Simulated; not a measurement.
**5 guesses for MgSn2N2 and where they end**

The calculation used DFT PBE, scalar-relativistic, plane waves, PAW. Settings: cutoff 420 eV, Γ-centred meshes spaced at most about 0.3 Å⁻¹, and about 0.25 Å⁻¹ or finer for metals (2π included), Gaussian smearing. No spin polarisation in the final relaxations.

Each guess was relaxed in cell and atoms at zero pressure, within the symmetry of its start. All energies are static (0 K, no zero-point motion). Coordination counts N atoms around Mg and Sn (those within 1.25 times the shortest such distance or 1.15 times the sum of covalent radii; a plus sign parts nearer from farther groups; the shortest distance is added where it is long for a bond; a slash parts the counts of unlike sites).

```
guess      made from  start group  V start (Å³/atom)  end group  V end (Å³/atom)                          coordination at the end  gap on mesh (eV)  E over the lowest end (meV/atom)
    1  TbAl2Ge2 type        P-3m1               20.2      P-3m1             18.2                          Mg 6 from 3.8 Å, Sn 3+1                 0                               135
    2    random cell       P6/mmm               19.8          ?                ?                                                ?                 ?                                 ?
    3   Eu2TeO2 type       I4/mmm               16.4     I4/mmm             19.1                            Mg 8 from 3.6 Å, Sn 4                 0                               304
    4    random cell        P-6m2               18.1      P-6m2             32.1  Mg 6 from 3.3 Å, Sn 6 from 3.3 Å/6+6 from 4.0 Å                 0                               301
    5    random cell         R-3m               22.6       R-3m             18.1                                     Mg 2, Sn 1+3              0.74                                 0
```

Guess 2 as it starts:

```cif
data_structure
_symmetry_space_group_name_H-M 'P6/mmm'
_symmetry_Int_Tables_number 191
_cell_length_a 4.6477
_cell_length_b 4.6477
_cell_length_c 5.2799
_cell_angle_alpha 90.000
_cell_angle_beta 90.000
_cell_angle_gamma 120.000
_cell_volume 98.77
loop_
_atom_site_label
_atom_site_type_symbol
_atom_site_symmetry_multiplicity
_atom_site_Wyckoff_symbol
_atom_site_fract_x
_atom_site_fract_y
_atom_site_fract_z
_atom_site_occupancy
Mg1 Mg 1 b 0.00000 0.00000 0.50000 1
Sn1 Sn 2 c 0.33333 0.66667 0.00000 1
N1 N 2 d 0.33333 0.66667 0.50000 1
```

Q: Predict the end of this guess and its energy over the lowest end.

A: It ends in space group P6/mmm (No. 191), with a = 4.715 Å, c = 4.536 Å, 17.5 Å³/atom and no gap. It lies 0.74 eV/atom over the lowest end, above guess 3 and so the highest of the set. Counting N atoms around Mg and Sn, this end has Mg 6 from 2.7 Å, Sn 2 and the lowest (guess 5) has Mg 2, Sn 1+3.

```
Mg Sn N
1.0
     4.71543    0.00000    0.00000
    -2.35771    4.08368    0.00000
     0.00000    0.00000    4.53557
Mg Sn N
1 2 2
Direct
  0.00000 0.00000 0.50000
  0.33333 0.66667 0.00000
  0.66667 0.33333 0.00000
  0.33333 0.66667 0.50000
  0.66667 0.33333 0.50000
```

Energies over the elements count from the elements' standard structures at the same level (N₂ as a molecule), with no fitted energy shifts. The references include grey tin.

Q: Is the lowest end bound against the elements?

A: No: its formation energy is +0.259 eV/atom. A positive value: parting into the elements would lower its energy.

The k mesh leaves some 4 meV/atom of noise in the energy of each metallic cell. Kohn–Sham gaps at this level usually fall short of measured ones. The zero gap of P-3m1 may come from the functional, which often closes small gaps. Cells relaxed within their symmetry can be saddle points. A lower structure may well exist outside this small set. Some types were kept out of the candidates beforehand, so the set may lack a known form.

Run times: 5 of the runs behind this (PBE cell relaxation; inputs of 5 atoms) took 55 s to 2.2 min of wall time each (median 69 s), on one thread of Intel Xeon 6975P-C (Granite Rapids). Launch command: `dft run input.yaml --threads 1 --pin off --max-ram 2560MiB --backend cpu --events-out ev --progress --plain --runs-dir out`. The hosts were shared, and the program was a development build.
